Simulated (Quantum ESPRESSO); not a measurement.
# C(111), F on both faces, 5 bilayers against a metal electrode, stepped through the charge of the slab, part 2 of 4

Wanted: a table for C(111), F on both faces, 5 bilayers against a metal electrode against the charge of the slab, and what can be fitted to it.

Quantum ESPRESSO 7.5; plane-wave DFT, PBE, GBRV ultrasoft pseudopotentials.

So far. Step 2 (Relaxing cell and ions of the reference):  The last row is no step: it is a fresh SCF in the final cell with a new plane-wave basis, -0 meV from the row before.

## Step 3: Relaxation with pw.x of the reference

What the set-up leaves free in this member is relaxed.

System of this step: C(111), F on both faces, 5 bilayers. The cell holds 12 atoms: 2 F and 10 C. Its edges and angles: a = 2.525 Å, b = 2.525 Å, c = 26.431 Å, α = 90.0°, β = 90.0°, γ = 120.0°. It derives from C. Vacuum lies along c.

ref.relax.in reads:

```
&control
  prefix = 'ref.relax'
  outdir = './out'
  pseudo_dir = './pseudo'
  nstep = 40
  forc_conv_thr = 0.001
  calculation = 'relax'
/
&system
  ibrav = 0
  nat = 12
  ntyp = 2
  ecutwfc = 40
  ecutrho = 200
  occupations = 'smearing'
  smearing = 'fd'
  degauss = 0.004
/
&electrons
  conv_thr = 1e-08
  mixing_beta = 0.4
  electron_maxstep = 120
  mixing_mode = 'local-TF'
/
&ions
/
ATOMIC_SPECIES
  F   18.9984  f_pbe_v1.4.uspp.F.UPF
  C   12.0110  c_pbe_v1.2.uspp.F.UPF
CELL_PARAMETERS angstrom
  2.52546400400000 0.00000000000000 0.00000000000000
  -1.26273200200000 2.18711598395179 0.00000000000000
  0.00000000000000 0.00000000000000 26.43110027792352
ATOMIC_POSITIONS crystal
  F   0.000000000000 0.000000000000 0.283877496019
  C   0.000000000000 0.000000000000 0.334218438646
  C   0.333333333300 0.666666666700 0.353722151747
  C   0.333333333300 0.666666666700 0.412233291048
  C   0.666666666700 0.333333333300 0.431737004148
  C   0.666666666700 0.333333333300 0.490248143450
  C   0.000000000000 0.000000000000 0.509751856550
  C   0.000000000000 0.000000000000 0.568262995852
  C   0.333333333300 0.666666666700 0.587766708952
  C   0.333333333300 0.666666666700 0.646277848253
  C   0.666666666700 0.333333333300 0.665781561354
  F   0.666666666700 0.333333333300 0.716122503981
K_POINTS automatic
  12 12 1 0 0 0
```

Command:

```sh
$ OMP_NUM_THREADS=1 mpirun -n 4 pw.x -nk 4 -in ref.relax.in > ref.relax.out
```

Output:

```text
[banner, memory and clock lines left out]
Program PWSCF v.7.5 starts

          URL

     Message from routine setup:
     using ibrav=0 with symmetry is DISCOURAGED, use correct ibrav instead

     G-vector sticks info

     bravais-lattice index     =            0
     lattice parameter (alat)  =       4.7724  a.u.
     unit-cell volume          =     985.2010 (a.u.)^3
     number of atoms/cell      =           12
     number of atomic types    =            2
     number of electrons       =        54.00
     number of Kohn-Sham states=           32
     kinetic-energy cutoff     =      40.0000  Ry
     charge density cutoff     =     200.0000  Ry
     scf convergence threshold =      1.0E-08
     mixing beta               =       0.4000
     number of iterations used =            8  local-TF  mixing
     energy convergence thresh.=      1.0E-04
     force convergence thresh. =      1.0E-03
     Exchange-correlation= SLA  PW   PBE  PBE
                           (   1   4   3   4   0   0   0)
     nstep                     =           40

     celldm(1)=   4.772435  celldm(2)=   0.000000  celldm(3)=   0.000000
     celldm(4)=   0.000000  celldm(5)=   0.000000  celldm(6)=   0.000000

     crystal axes: (cart. coord. in units of alat)
               a(1) = (   1.000000   0.000000   0.000000 )
               a(2) = (  -0.500000   0.866025   0.000000 )
               a(3) = (   0.000000   0.000000  10.465839 )

     reciprocal axes: (cart. coord. in units 2 pi/alat)
               b(1) = (  1.000000  0.577350 -0.000000 )
               b(2) = (  0.000000  1.154701  0.000000 )
               b(3) = (  0.000000 -0.000000  0.095549 )

     PseudoPot. # 1 for F  read from file:
     ./pseudo/f_pbe_v1.4.uspp.F.UPF
     Pseudo is Ultrasoft, Zval =  7.0
     Generated by new atomic code, or converted to UPF format
     Using radial grid of  799 points,  4 beta functions with:
                l(1) =   0
                l(2) =   0
                l(3) =   1
                l(4) =   1
     Q(r) pseudized with  8 coefficients,  rinner =    0.950   0.950   0.950

     PseudoPot. # 2 for C  read from file:
     ./pseudo/c_pbe_v1.2.uspp.F.UPF
     Pseudo is Ultrasoft + core correction, Zval =  4.0
     Generated by new atomic code, or converted to UPF format
     Using radial grid of  721 points,  4 beta functions with:
                l(1) =   0
                l(2) =   0
                l(3) =   1
                l(4) =   1
     Q(r) pseudized with  8 coefficients,  rinner =    1.100   1.100   1.100

     atomic species   valence    mass     pseudopotential
     F                 7.00    18.99840     F ( 1.00)
     C                 4.00    12.01100     C ( 1.00)

     12 Sym. Ops., with inversion, found ( 6 have fractional translation)

   Cartesian axes

     site n.     atom                  positions (alat units)
         1        F      tau(   1) = (   0.0000000   0.0000000   2.9710162  )
         2        C      tau(   2) = (   0.0000000   0.0000000   3.4978765  )
         3        C      tau(   3) = (  -0.0000000   0.5773503   3.7019992  )
         4        C      tau(   4) = (  -0.0000000   0.5773503   4.3143674  )
         5        C      tau(   5) = (   0.5000000   0.2886751   4.5184901  )
         6        C      tau(   6) = (   0.5000000   0.2886751   5.1308583  )
         7        C      tau(   7) = (   0.0000000   0.0000000   5.3349810  )
         8        C      tau(   8) = (   0.0000000   0.0000000   5.9473492  )
         9        C      tau(   9) = (  -0.0000000   0.5773503   6.1514719  )
        10        C      tau(  10) = (  -0.0000000   0.5773503   6.7638401  )
        11        C      tau(  11) = (   0.5000000   0.2886751   6.9679628  )
        12        F      tau(  12) = (   0.5000000   0.2886751   7.4948230  )

     number of k points=    19  Fermi-Dirac smearing, width (Ry)=  0.0040
                       cart. coord. in units 2pi/alat
        k(    1) = (   0.0000000   0.0000000   0.0000000), wk =   0.0138889
        k(    2) = (   0.0000000   0.0962250   0.0000000), wk =   0.0833333
        k(    3) = (   0.0000000   0.1924501   0.0000000), wk =   0.0833333
        k(    4) = (   0.0000000   0.2886751   0.0000000), wk =   0.0833333
        k(    5) = (   0.0000000   0.3849002   0.0000000), wk =   0.0833333
        k(    6) = (   0.0000000   0.4811252   0.0000000), wk =   0.0833333
        k(    7) = (   0.0000000  -0.5773503   0.0000000), wk =   0.0416667
        k(    8) = (   0.0833333   0.1443376   0.0000000), wk =   0.0833333
        k(    9) = (   0.0833333   0.2405626   0.0000000), wk =   0.1666667
        k(   10) = (   0.0833333   0.3367877   0.0000000), wk =   0.1666667
        k(   11) = (   0.0833333   0.4330127   0.0000000), wk =   0.1666667
        k(   12) = (   0.0833333   0.5292377   0.0000000), wk =   0.1666667
        k(   13) = (   0.1666667   0.2886751   0.0000000), wk =   0.0833333
        k(   14) = (   0.1666667   0.3849002   0.0000000), wk =   0.1666667
        k(   15) = (   0.1666667   0.4811252   0.0000000), wk =   0.1666667
        k(   16) = (   0.1666667   0.5773503   0.0000000), wk =   0.0833333
        k(   17) = (   0.2500000   0.4330127   0.0000000), wk =   0.0833333
        k(   18) = (   0.2500000   0.5292377   0.0000000), wk =   0.1666667
        k(   19) = (   0.3333333   0.5773503   0.0000000), wk =   0.0277778

     Dense  grid:    47241 G-vectors     FFT dimensions: (  24,  24, 225)

     Smooth grid:    33849 G-vectors     FFT dimensions: (  24,  24, 216)

     Initial potential from superposition of free atoms

     starting charge      53.9996, renormalised to      54.0000

     negative rho (up, down):  4.657E-04 0.000E+00
     Starting wfcs are   48 randomized atomic wfcs

     per-process dynamical memory:    50.8 Mb

     Self-consistent Calculation

     iteration #  1     ecut=    40.00 Ry     beta= 0.40
     Davidson diagonalization with overlap
     ethr =  1.00E-02,  avg # of iterations =  2.4

     negative rho (up, down):  7.828E-06 0.000E+00

     total energy              =    -212.06630211 Ry
     estimated scf accuracy    <       0.68821313 Ry

     iteration #  2     ecut=    40.00 Ry     beta= 0.40
     Davidson diagonalization with overlap
     ethr =  1.27E-03,  avg # of iterations =  1.1

     negative rho (up, down):  1.394E-06 0.000E+00

     total energy              =    -211.94205826 Ry
     estimated scf accuracy    <       0.32103530 Ry

     iteration #  3     ecut=    40.00 Ry     beta= 0.40
     Davidson diagonalization with overlap
     ethr =  5.95E-04,  avg # of iterations =  2.3

[...]
k = 0.1667 0.3849 0.0000 (  4214 PWs)   bands (ev):

   -22.8760 -22.8760 -16.5081 -15.7463 -14.5920 -13.1632 -11.8283  -9.2093
    -8.6073  -7.9679  -7.2964  -7.0858  -6.5204  -6.2103  -5.4853  -5.2736
    -5.2320  -4.5519  -4.4808  -4.0687  -3.3389  -3.0688  -2.0793  -1.7287
    -1.4933  -0.7549  -0.5271   7.4879   8.3098   8.5793   9.5185   9.8943

          k = 0.1667 0.4811 0.0000 (  4220 PWs)   bands (ev):

   -22.6921 -22.6920 -15.0995 -14.4053 -13.3851 -12.1931 -11.0417 -10.4013
   -10.1428  -9.6198  -8.6660  -7.7456  -6.7126  -6.3286  -6.0485  -5.8411
    -5.5976  -5.0020  -4.7132  -4.4842  -3.7923  -3.4304  -2.5556  -2.0979
    -1.9342  -0.9872  -0.8321   7.4057   8.2703   9.1977   9.4412   9.8026

          k = 0.1667 0.5774 0.0000 (  4234 PWs)   bands (ev):

   -22.6232 -22.6232 -13.7369 -13.5535 -13.0546 -12.2732 -11.1347 -11.1218
   -10.2240 -10.0751  -9.1764  -8.9764  -6.5977  -6.5374  -6.3225  -5.5912
    -5.5113  -5.2002  -4.9789  -4.3677  -4.2831  -3.3290  -2.8442  -2.2296
    -2.0981  -1.0704  -0.9384   7.3701   8.5150   8.8228   9.6480   9.7539

          k = 0.2500 0.4330 0.0000 (  4207 PWs)   bands (ev):

   -22.6944 -22.6944 -15.2468 -14.5362 -13.4747 -12.1816 -10.8705  -9.9500
    -9.4706  -9.0792  -8.4940  -7.7784  -6.9047  -6.7581  -6.3268  -6.1473
    -5.5430  -5.5179  -5.1484  -4.2645  -4.1016  -3.6698  -2.4728  -2.0947
    -2.0575  -1.1318  -1.0005   7.9784   8.0327   9.2203   9.4718  10.5346

          k = 0.2500 0.5292 0.0000 (  4238 PWs)   bands (ev):

   -22.5876 -22.5876 -13.7855 -13.2206 -12.5354 -11.8752 -10.6824 -10.4476
   -10.1820  -9.6633  -9.4783  -8.7873  -7.4847  -7.3831  -6.7899  -6.7330
    -5.7290  -5.5434  -4.9790  -4.5251  -4.4170  -3.7726  -3.1509  -2.2452
    -2.1596  -1.3849  -1.3175   7.7270   8.5016   8.7251   9.8291  10.5272

          k = 0.3333 0.5774 0.0000 (  4185 PWs)   bands (ev):

   -22.5494 -22.5494 -12.4884 -12.4884 -12.4124 -12.3374 -10.4999 -10.4999
    -9.8646  -9.7959  -9.7959  -9.4167  -7.7792  -7.7792  -7.1591  -6.9390
    -6.9390  -4.9156  -4.9156  -4.7866  -4.1382  -3.8587  -3.8587  -2.1620
    -2.1620  -1.6418  -1.5196   8.0642   8.0642   8.7858   9.9886   9.9886

     the Fermi energy is     4.4432 ev

!    total energy              =    -211.97684504 Ry
     estimated scf accuracy    <          7.8E-11 Ry
     smearing contrib. (-TS)   =      -0.00000000 Ry
     internal energy E=F+TS    =    -211.97684504 Ry

     The total energy is F=E-TS. E is the sum of the following terms:
     one-electron contribution =   -3742.96301887 Ry
     hartree contribution      =    1891.68430378 Ry
     xc contribution           =     -55.43363147 Ry
     ewald contribution        =    1694.73550153 Ry

     convergence has been achieved in  13 iterations

     negative rho (up, down):  2.284E-04 0.000E+00

     Forces acting on atoms (cartesian axes, Ry/au):

     atom    1 type  1   force =     0.00000000   -0.00000000   -0.00003097
     atom    2 type  2   force =    -0.00000000   -0.00000000   -0.00049171
     atom    3 type  2   force =     0.00000000    0.00000000   -0.00091804
     atom    4 type  2   force =     0.00000000    0.00000000   -0.00133275
     atom    5 type  2   force =     0.00000000    0.00000000   -0.00096322
     atom    6 type  2   force =     0.00000000    0.00000000   -0.00049013
     atom    7 type  2   force =    -0.00000000   -0.00000000    0.00049013
     atom    8 type  2   force =    -0.00000000   -0.00000000    0.00096322
     atom    9 type  2   force =     0.00000000    0.00000000    0.00133275
     atom   10 type  2   force =     0.00000000    0.00000000    0.00091804
     atom   11 type  2   force =     0.00000000    0.00000000    0.00049171
     atom   12 type  1   force =    -0.00000000    0.00000000    0.00003097

     Total force =     0.002839     Total SCF correction =     0.000022
     Energy error            =      1.6E-05 Ry
     Gradient error          =      1.3E-03 Ry/Bohr

     number of scf cycles    =   7
     number of bfgs steps    =   6

     energy             old  =    -211.9768286580 Ry
     energy             new  =    -211.9768450356 Ry

     CASE: energy            _new < energy            _old

     new trust radius        =       0.0069314293 bohr
     new conv_thr            =            1.0E-10 Ry

ATOMIC_POSITIONS (crystal)
F               -0.0000000000       -0.0000000000        0.2824369408
C               -0.0000000000       -0.0000000000        0.3345493752
C                0.3333333333        0.6666666667        0.3536386563
C                0.3333333333        0.6666666667        0.4123711148
C                0.6666666667        0.3333333333        0.4318535272
C                0.6666666667        0.3333333333        0.4902711907
C                0.0000000000       -0.0000000000        0.5097288093
C                0.0000000000        0.0000000000        0.5681464728
C                0.3333333333        0.6666666667        0.5876288852
C                0.3333333333        0.6666666667        0.6463613437
C                0.6666666667        0.3333333333        0.6654506248
F                0.6666666667        0.3333333333        0.7175630592

     XML data file
     NEW-OLD atomic charge density approx. for the potential

     negative rho (up, down):  2.283E-04 0.000E+00

     per-process dynamical memory:    54.1 Mb

     Self-consistent Calculation

     iteration #  1     ecut=    40.00 Ry     beta= 0.40
     Davidson diagonalization with overlap
     ethr =  1.00E-06,  avg # of iterations =  3.0

     Threshold (ethr) on eigenvalues was too large:
     Diagonalizing with lowered threshold

     Davidson diagonalization with overlap
     ethr =  7.25E-08,  avg # of iterations =  2.0

     negative rho (up, down):  2.279E-04 0.000E+00

     total energy              =    -211.97686529 Ry
     estimated scf accuracy    <       0.00003962 Ry

     iteration #  2     ecut=    40.00 Ry     beta= 0.40
     Davidson diagonalization with overlap
     ethr =  7.34E-08,  avg # of iterations =  1.0

     negative rho (up, down):  2.288E-04 0.000E+00

     total energy              =    -211.97686175 Ry
     estimated scf accuracy    <       0.00001569 Ry

     iteration #  3     ecut=    40.00 Ry     beta= 0.40
     Davidson diagonalization with overlap
     ethr =  2.91E-08,  avg # of iterations =  2.0

     negative rho (up, down):  2.317E-04 0.000E+00

     total energy              =    -211.97686304 Ry
     estimated scf accuracy    <       0.00000150 Ry

     iteration #  4     ecut=    40.00 Ry     beta= 0.40
     Davidson diagonalization with overlap
     ethr =  2.78E-09,  avg # of iterations =  1.9

     negative rho (up, down):  2.349E-04 0.000E+00

     total energy              =    -211.97686312 Ry
     estimated scf accuracy    <       0.00000031 Ry

     iteration #  5     ecut=    40.00 Ry     beta= 0.40
     Davidson diagonalization with overlap
     ethr =  5.72E-10,  avg # of iterations =  2.0

     negative rho (up, down):  2.416E-04 0.000E+00

     total energy              =    -211.97686311 Ry
     estimated scf accuracy    <       0.00000015 Ry

     iteration #  6     ecut=    40.00 Ry     beta= 0.40
     Davidson diagonalization with overlap
     ethr =  2.73E-10,  avg # of iterations =  2.0

     negative rho (up, down):  2.456E-04 0.000E+00

     total energy              =    -211.97686309 Ry
     estimated scf accuracy    <       0.00000010 Ry

     iteration #  7     ecut=    40.00 Ry     beta= 0.40
     Davidson diagonalization with overlap
     ethr =  1.89E-10,  avg # of iterations =  1.1

     negative rho (up, down):  2.424E-04 0.000E+00

     total energy              =    -211.97686309 Ry
     estimated scf accuracy    <       0.00000005 Ry

     iteration #  8     ecut=    40.00 Ry     beta= 0.40
     Davidson diagonalization with overlap
     ethr =  9.55E-11,  avg # of iterations =  2.0

     negative rho (up, down):  2.401E-04 0.000E+00

     total energy              =    -211.97686309 Ry
     estimated scf accur
```

It took 3.6 min on 4 MPI ranks of Arm Neoverse V2, shared host; peak memory 0.39 GiB; 14 min of CPU time.

The steps of the relaxation:

```tsv
step	energy less that of the first step (eV)	largest force (eV/Å)
1	0.0000	1.9343
2	-0.0366	1.5438
3	-0.0818	0.2201
4	-0.0832	0.0830
5	-0.0835	0.0559
6	-0.0837	0.0297
7	-0.0839	0.0343
8	-0.0841	0.0385
9	-0.0843	0.0314
10	-0.0844	0.0161
```

The atoms that moved most (Å):

```tsv
atom	dx	dy	dz	length
F1	0.000	0.000	-0.042	0.042
F12	0.000	0.000	0.042	0.042
C3	0.000	0.000	-0.006	0.006
C10	0.000	0.000	0.006	0.006
```

Final coordinates:

```cif
data_structure
_symmetry_space_group_name_H-M 'P 1'
_symmetry_Int_Tables_number 1
_cell_length_a 2.5255
_cell_length_b 2.5255
_cell_length_c 26.4311
_cell_angle_alpha 90.000
_cell_angle_beta 90.000
_cell_angle_gamma 120.000
_cell_volume 145.99
loop_
_atom_site_label
_atom_site_type_symbol
_atom_site_fract_x
_atom_site_fract_y
_atom_site_fract_z
_atom_site_occupancy
F1 F 0.00000 0.00000 0.28229 1
C2 C 0.00000 0.00000 0.33439 1
C3 C 0.33333 0.66667 0.35348 1
C4 C 0.33333 0.66667 0.41223 1
C5 C 0.66667 0.33333 0.43174 1
C6 C 0.66667 0.33333 0.49025 1
C7 C 0.00000 0.00000 0.50975 1
C8 C 0.00000 0.00000 0.56826 1
C9 C 0.33333 0.66667 0.58777 1
C10 C 0.33333 0.66667 0.64652 1
C11 C 0.66667 0.33333 0.66561 1
F12 F 0.66667 0.33333 0.71771 1
```

The relaxation lowers the energy by 7 meV an atom.

Read from the output:

```
free energy  : -2884.0924 eV
Fermi energy : 4.422 eV
```

(Part 2 of 4 ends here.)

[Logs are printed without paths, hosts, clocks, repeated set-up lines and the standing remarks that a program may print on its own settings, such as how far it seeks lower states.]

[Hosts, paths, dates, database ids (printed as entryN), source tags and the programs' standing remarks are cut or masked in the printed files.]

[Maps of the electrostatic potential energy from the unnamed code leave out the sawtooth potential of an applied field or a dipole correction, so their vacuum need not be flat; planar profiles and work functions include it.]
